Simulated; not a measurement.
Runs of the program on TePd. Symmetry: Pm-3m, No. 221, cubic system. The conventional cell has a = 3.631 Å, b = 3.631 Å, c = 3.631 Å, α = 90.00°, β = 90.00°, γ = 90.00°. Pd (site symmetry m-3m) is surrounded by 8 Te at 3.14 Å. Around Te (site symmetry m-3m) lie 8 Pd at 3.14 Å. Measurements of this composition are mostly on another form, of space group No. 194.

| level | spin | U | fixed moment (μB) | cutoff (eV) | gap on the mesh (eV) | pressure (GPa) | moment (μB) |
| --- | --- | --- | --- | --- | --- | --- | --- |
| PBE+U | collinear, ferromagnetic start | Pd d U = 6 eV | - | 189 | none | -9.7 | 0.00 |
| PBEsol+U | collinear, ferromagnetic start | Pd d U = 6 eV | - | 190 | none | -13.8 | 0.00 |
| PBE+U | off | Pd d U = 6 eV | - | 189 | none | -9.7 | - |
| PBEsol+U | collinear, ferromagnetic start | Pd d U = 3 eV | 2.0 | 190 | - | (a) | - |

Alike in all rows: task single point; potentials or basis all-electron LAPW, scalar-relativistic; cell as given; k mesh 5 × 5 × 5; smearing gaussian 0.05 eV; basis error allowed 0.001 eV/atom.

Problem. Estimate the missing entries.

Solution. (a) -6.2.

Caveats: the k mesh is thin for a metal, which can move the energy by tens of meV per atom; U is the effective U less J, on atomic orbitals that reach past the spheres; the U is typed as a test and isn't derived for this compound; the starting moments weren't kept (some runs); U without spin polarisation on a metal has little footing (some runs); the total moment is fixed, so each spin has its own Fermi level (some runs).

A k mesh can miss the band edges, and the runs leave out spin-orbit coupling on Pd, Te.

A gap of «none» marks a metal or a gap under the smearing width.

Wall time of the runs with 2 atoms in the input: PBE+U single point (2 runs), 3.8 to 12 s each; PBEsol+U single point (2 runs), 9 to 12 s each. They ran on one thread of Arm Neoverse V2. Launch command: `dft run input.yaml --threads 1 --pin off --max-ram 3072MiB --backend cpu --events-out ev --progress --plain --runs-dir out`. The times give a sense of scale, and aren't a controlled comparison. The hosts were shared with other jobs. The program was a development build.
